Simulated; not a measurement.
A crystal relaxed with r2SCAN in a plane-wave code has space group R-3m:H (No. 166) and a = 3.456 Å, c = 18.582 Å.

```tsv
atom	site	x	y	z
K	3a	0.0000	0.0000	0.0000
Xx	3b	0.6667	0.3333	0.8333
O	6c	0.3333	0.6667	0.8954
```

The r2SCAN gap is indirect, 4.55 eV (Γ to F), below the direct gap of 4.79 eV at F. The HSE06 gap is indirect, 5.62 eV (Γ to F), below the direct gap of 5.81 eV at Γ. The PBE gap is indirect, 4.06 eV (Γ to F), below the direct gap of 4.30 eV at F. Meshes: r2SCAN 8×8×8, HSE06 6×6×6, PBE 8×8×8. r2SCAN's ε∞ is 3.5 along x and y, 3.0 along z.

Task: Which element is Xx?
A. Y
B. Lu
C. Sc
D. La

Result: A. Xx is Y: KYO2, ordered on the rocksalt lattice (R-3m) with 4 atoms a cell. K is surrounded by 6 O at 2.79 Å; Y is surrounded by 6 O at 2.30 Å; O is surrounded by 3 Y at 2.30 Å and 3 K at 2.79 Å.

No spin polarisation and no zero-point or thermal motion; the cell was built from a prototype and may be hypothetical.

Run times: 8 timed runs behind this (inputs of 4 atoms) took 2 s to 2.6 min of wall time each (median 18 s), on 2 threads of Intel Xeon 6975P-C (Granite Rapids). The hosts were shared, so the times are rough. The program was a development build.
